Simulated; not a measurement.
This log comes from an electronic-structure code, run on ZrO2 built on the fluorite prototype. The geometry is the r2SCAN minimum.

The cell given to it:
```xyz
3
Lattice="0.0000 2.5447 2.5447 2.5447 0.0000 2.5447 2.5447 2.5447 0.0000" Properties=species:S:1:pos:R:3 pbc="T T T"
Zr    0.0000    0.0000    0.0000
O     1.2724    1.2724    1.2724
O     3.8171    3.8171    3.8171
```

What the program printed (shortened):
```
Crystal: 3 atoms, lattice volume = 32.957 Å³
Basis set: ecut = 500 eV, 869 PW (Γ)
Bands: 16, of which v1, the nominal top of the filled ones, is band 12 counted from 1 (11 counted from 0)
Symmetry: 48 space group operations
Space group: Fm-3m (ITA 225)
k-points: 16 of 216
preconditioner: auto → none  [insulator: Δε(μ)=4.236 eV  ℏωp=30.3 eV]
SCF 1 converged in 6 iterations: F = -5338.059404 eV  dr2 = 1.78e-8
Free energy (F): -5338.059404 eV
Fermi energy:    11.843408 eV
--- G₀W₀: contour deformation, 6 samples at zero and on the imaginary axis and 2 off it, 216 q-points, 180 empty bands' worth ---
    ik  band        ε_KS         Σx   Σc(E_QP)       V_xc       Z   E_QP_lin       E_QP  E_QP is
     0    11     11.2944   -26.1606     4.2614   -21.5010  0.7676    10.8945    10.8962  root
     0    12     11.2944   -26.1606     4.2614   -21.5010  0.7676    10.8945    10.8962  root
     0    13     15.7299   -10.4349    -5.4788   -16.6541  0.8093    16.4759    16.4704  root
     0    14     15.7299   -10.4349    -5.4788   -16.6541  0.8093    16.4759    16.4704  root
     1    11     10.8668   -25.4027     4.1240   -20.8414  0.7675    10.4273    10.4295  root
     1    12     10.8668   -25.4027     4.1240   -20.8414  0.7675    10.4273    10.4295  root
     1    13     16.1519   -11.3307    -5.3821   -17.5056  0.8018    16.9513    16.9447  root
     1    14     16.1519   -11.3307    -5.3821   -17.5056  0.8018    16.9513    16.9447  root
     2    11     10.3092   -25.3714     4.2785   -20.6120  0.7630     9.8254     9.8283  root
     2    12     10.3092   -25.3714     4.2785   -20.6120  0.7630     9.8254     9.8283  root
     2    13     16.4605   -11.4427    -5.5164   -17.7918  0.7982    17.3010    17.2932  root
     2    14     16.4605   -11.4427    -5.5164   -17.7918  0.7982    17.3010    17.2932  root
     3    11     10.1686   -25.9674     4.5101   -20.9709  0.7594     9.6791     9.6823  root
     3    12     10.1686   -25.9674     4.5101   -20.9709  0.7594     9.6791     9.6823  root
     3    13     16.3397   -10.8756    -5.6475   -17.3450  0.8022    17.1691    17.1616  root
     3    14     16.3397   -10.8756    -5.6475   -17.3450  0.8022    17.1691    17.1616  root
     4    11     11.3360   -26.3826     4.2803   -21.7159  0.7673    10.9480    10.9496  root
     4    12     11.3360   -26.3826     4.2803   -21.7159  0.7673    10.9480    10.9496  root
     4    13     16.0262   -10.4797    -5.6338   -16.8847  0.8054    16.8038    16.7974  root
     4    14     16.3644   -11.7586    -5.3043   -17.8734  0.7984    17.1820    17.1749  root
     6    11     10.2085   -25.8833     4.4487   -20.9622  0.7599     9.7331     9.7361  root
     6    12     10.5625   -25.9305     4.3367   -21.1456  0.7630    10.1118    10.1143  root
     6    13     16.4705   -11.5013    -5.3048   -17.6211  0.7997    17.2927    17.2856  root
     6    14     16.5575   -10.9351    -5.7577   -17.5304  0.7984    17.4034    17.3952  root
     7    11      9.6974   -25.3069     4.4658   -20.3412  0.7568     9.1939     9.1975  root
     7    12     11.0230   -26.3549     4.3128   -21.6363  0.7653    10.6153    10.6172  root
     7    13     16.1949   -10.8205    -5.4305   -17.0406  0.8057    16.9909    16.9844  root
     7    14     16.8562   -11.8406    -5.5729   -18.2808  0.7914    17.7326    17.7235  root
     8    11      9.9325   -24.4320     4.1135   -19.8020  0.7631     9.4126     9.4161  root
     8    12     11.3672   -26.5262     4.2861   -21.8609  0.7672    10.9865    10.9881  root
     8    13     16.1745   -10.8617    -5.5413   -17.1960  0.8033    16.9743    16.9676  root
     8    14     16.7277   -12.2460    -5.3585   -18.4632  0.7918    17.5950    17.5864  root
     9    11     10.9901   -26.2647     4.2776   -21.5908  0.7652    10.5921    10.5939  root
     9    12     10.9901   -26.2647     4.2776   -21.5908  0.7652    10.5921    10.5939  root
     9    13     16.4273   -11.6194    -5.1329   -17.5354  0.7990    17.2167    17.2103  root
     9    14     16.7029   -10.6669    -5.9974   -17.5047  0.7948    17.5522    17.5434  root
  […]
```

The points are ik 0 = (0, 0, 0) (Γ), ik 1 = (0, 0, 1/6), ik 2 = (0, 0, 1/3), ik 3 = (0, 0, -1/2), ik 4 = (0, 1/6, 1/6), ik 6 = (0, 1/6, -1/2), ik 7 = (0, 1/6, -1/3), ik 8 = (0, 1/6, -1/6), ik 9 = (0, 1/3, 1/3), ik 10 = (0, 1/3, -1/2), ik 11 = (0, 1/3, -1/3), ik 12 = (0, -1/2, -1/2); band 12 is the last filled one.

**Question.** Reconstruct the input.

**Answer.**
```yaml
crystal:
  # lattice and atoms as above
kpoints:
  mp_grid: { grid: [6, 6, 6] }
hamiltonian:
  xc: r2scan
scf:
  occupations: { method: fixed }
gw:
  n_empty_bands: 180
  ecut_chi: 180
  qp_bands: [v2, c2]
  qp_kpoints: band_edges
  screening: { model: contour_deformation }
```
The cutoff of 500 eV is the one that these potentials recommend for a meta-GGA. The quasiparticle table needs the gw block. The lines shown narrow the functional down without fixing it; this is the one that was run. Not every key shows in the log; this is the file that was used.

Wall time 22 s on 1 × NVIDIA H100 80GB HBM3 with 2 threads of AMD EPYC 7R13 Processor (Zen 3), with other jobs on the host, load about 2.9 per core; peak host memory 1.6 GiB.

No spin polarisation and no zero-point or thermal motion.
